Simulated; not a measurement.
Level of theory: DFT PBE, scalar-relativistic, plane waves, PAW. Settings of the last relaxation (12-atom cell): 420 eV, 12×12×4 k points, Gaussian smearing of 0.10 eV, no spin polarisation.

Formation energies are uncorrected and count from the elements' standard states at the same level.

Question: Propose a candidate for a trigonal metal that holds B and 2 more elements, with a formation energy near −0.31 eV/atom and about 13 Å³ per atom, in a cell of 12 atoms. Its symmetry should be P3m1 (No. 156).

Answer: AlB5P6, space group P3m1 (No. 156). Al has 3 P at 2.24 Å and 1 P at 2.39 Å; B on its first site has 4 P at 1.97–2.01 Å; around B on its second site lie 4 P at 1.97–2.01 Å; around P on its first site lie 4 B at 1.97–2.01 Å; 8 more sites not described.

```cif
data_structure
_symmetry_space_group_name_H-M 'P 1'
_symmetry_Int_Tables_number 1
_cell_length_a 3.2934
_cell_length_b 3.2934
_cell_length_c 16.6337
_cell_angle_alpha 90.000
_cell_angle_beta 90.000
_cell_angle_gamma 120.000
_cell_volume 156.25
loop_
_atom_site_label
_atom_site_type_symbol
_atom_site_fract_x
_atom_site_fract_y
_atom_site_fract_z
_atom_site_occupancy
Al1 Al 0.00000 0.00000 0.49621 1
B1 B 0.00000 0.00000 0.99935 1
B2 B 0.33333 0.66667 0.84213 1
B3 B 0.66667 0.33333 0.68548 1
B4 B 0.33333 0.66667 0.31377 1
B5 B 0.66667 0.33333 0.15649 1
P1 P 0.00000 0.00000 0.88076 1
P2 P 0.33333 0.66667 0.72348 1
P3 P 0.66667 0.33333 0.56689 1
P4 P 0.00000 0.00000 0.35254 1
P5 P 0.33333 0.66667 0.19500 1
P6 P 0.66667 0.33333 0.03791 1
```

The volume per atom is 13.02 Å³. The density is 2.84 g/cm³. The formation energy is −0.31 eV/atom and the gap on the 12×12×4 mesh of the 12-atom cell is 0 eV (a metal).

It was reached by relaxing an invented guess, and it needn't be the stable form of this composition. Other answers may fit too; this one was computed.

The reference form of P is held partly by dispersion forces, which this level lacks. Symmetry constrained the relaxation, so the result can be a saddle point. Another cell of AlB5P6 relaxed alike, in P-4m2, lies 26 meV/atom lower, so this cell isn't the stable form at this level.

Wall times with 12 atoms in the input, where recorded: PBE single point, 3.7 s; PBE cell relaxation (3 runs), 32 s to 3.5 min each. They ran on one thread of Arm Neoverse V2. Launch command: `dft run input.yaml --threads 1 --pin off --max-ram 2560MiB --backend cpu --events-out ev --progress --plain --runs-dir out`. The times give a sense of scale, and aren't a controlled comparison. The hosts were shared with other jobs. The program was a development build.
